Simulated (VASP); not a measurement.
## MgSe: work function with LDA

MgSe, a slab with vacuum:

```
Mg Se
1.0
     3.80701    0.00000    0.00000
     0.00000    3.80701    0.00000
     0.00000    0.00000   27.45980
Mg Se
6 6
Direct
  0.00000 0.00000 0.26018
  0.50000 0.50000 0.34981
  0.00000 0.00000 0.45250
  0.50000 0.50000 0.54750
  0.00000 0.00000 0.65019
  0.50000 0.50000 0.73982
  0.50000 0.50000 0.25128
  0.00000 0.00000 0.35444
  0.50000 0.50000 0.44999
  0.00000 0.00000 0.55001
  0.50000 0.50000 0.64556
  0.00000 0.00000 0.74872
```

The cell was built by a generator and needn't be a form met in nature.

```yaml
Program: VASP 6.6.1
Task: work function
Functional: LDA
Potentials_or_basis: VASP PAW LDA potentials, release 64 (Mg, Se)
Cutoff: 520 eV
k_mesh: 7 × 7 × 1
Occupations: gaussian, width 0.03 eV
Spin: no spin polarisation
Dipole_correction: yes
Further_INCAR_settings: ALGO = Normal; EDIFF = 1e-06
```

- Largest force: 0.006 eV/Å
- Band gap on the k mesh: 2.01 eV, indirect (least direct gap 2.03 eV)
- Ionisation potential of the upper face: 5.43 eV

Forces in eV/Å, atoms in the order of the input:
```
Mg   0.000  0.000  0.006
Mg   0.000  0.000 -0.003
Mg   0.000  0.000  0.004
Mg   0.000  0.000 -0.004
Mg   0.000  0.000  0.003
Mg   0.000  0.000 -0.006
Se   0.000  0.000  0.002
Se   0.000  0.000  0.000
Se   0.000  0.000  0.004
Se   0.000  0.000 -0.004
Se   0.000  0.000  0.000
Se   0.000  0.000 -0.002
```

Levels at points of the mesh, in eV from the valence-band top:
| k point | band 20 | band 21 | band 22 | band 23 | band 24 | band 25 | band 26 | band 27 | band 28 | band 29 |
| --- | --- | --- | --- | --- | --- | --- | --- | --- | --- | --- |
| (0.00, 0.00, 0.00) | -0.34 | -0.32 | -0.32 | 0.00 | 0.00 | 2.03 | 2.29 | 2.75 | 2.85 | 3.92 |

Run time: 62 s on 4 MPI ranks on Intel(R) Xeon(R) 6975P-C (Granite Rapids), on a shared host, peak memory 0.39 GiB a rank.
